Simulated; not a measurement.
Level of theory: DFT PBE, scalar-relativistic, plane waves, PAW. Settings: cutoff 420 eV, Γ-centred meshes spaced at most about 0.3 Å⁻¹, and about 0.25 Å⁻¹ or finer for metals (2π included), Gaussian smearing. No spin polarisation.

All energies are static (0 K, no zero-point motion).

Two forms of La2AlN2 were relaxed alike.

A.

```
CELL_PARAMETERS angstrom
4.06214 0.00000 0.00000
-2.03107 3.51792 0.00000
0.00000 0.00000 8.75679
ATOMIC_POSITIONS crystal
La 0.66667 0.33333 0.66170
La 0.33333 0.66667 0.33830
Al 0.00000 0.00000 0.00000
N 0.66667 0.33333 0.38366
N 0.33333 0.66667 0.61633
```

B.

```
CELL_PARAMETERS angstrom
7.04335 0.00000 0.00000
0.00000 7.04335 0.00000
0.00000 0.00000 3.50746
ATOMIC_POSITIONS crystal
La 0.34377 0.84377 0.50000
La 0.84377 0.65623 0.50000
La 0.15623 0.34377 0.50000
La 0.65623 0.15623 0.50000
Al 0.50000 0.50000 0.00000
Al 0.00000 0.00000 0.00000
N 0.16744 0.66744 0.00000
N 0.66744 0.83256 0.00000
N 0.83256 0.33256 0.00000
N 0.33256 0.16744 0.00000
```

Question: Which would you expect to be lower, and how large is the difference?

Answer: B is lower, by 48 meV/atom. A has space group P-3m1 (No. 164), 25.0 Å³/atom and no gap on its mesh; B has space group P4/mbm (No. 127), 17.4 Å³/atom and no gap. Counting N atoms around Al and La (those within 1.25 times the shortest such distance or 1.15 times the sum of covalent radii, 1.27 where that leaves under three; a plus sign parts nearer from farther groups; the shortest distance is added where it exceeds 1.18 times the sum of covalent radii), A has La 4, Al 6 from 4.1 Å and B has La 2+4, Al 4 from 2.6 Å. The denser one is the lower, and pressure would at first widen the difference. In A, La is surrounded by 4 N at 2.38–2.43 Å, 3 La at 3.68 Å and 3 Al at 3.78 Å; Al has 6 La at 3.78 Å, 6 Al at 4.06 Å and 6 N at 4.10 Å; around N lie 4 La at 2.38–2.43 Å, 3 N at 3.11 Å, 6 N at 4.06 Å and 3 Al at 4.10 Å. In B, around La lie 2 N at 2.48 Å, 4 N at 2.88 Å, 1 La at 3.11 Å and 4 Al at 3.19 Å; Al has 4 N at 2.62 Å and 8 La at 3.19 Å; around N lie 2 La at 2.48 Å, 2 Al at 2.62 Å and 4 La at 2.88 Å. Both come from invented guesses. The lowest form computed isn't among them: it has space group I4/mmm (No. 139), 18.2 Å³/atom and lies 0.43 eV/atom below the best shown.

In P-3m1 an odd number of electrons in the primitive cell allows no gap without spin; a larger cell or a magnetic state could open one. Cells relaxed within their symmetry can be saddle points. Some types were kept out of the candidates beforehand, so the set may lack a known form.
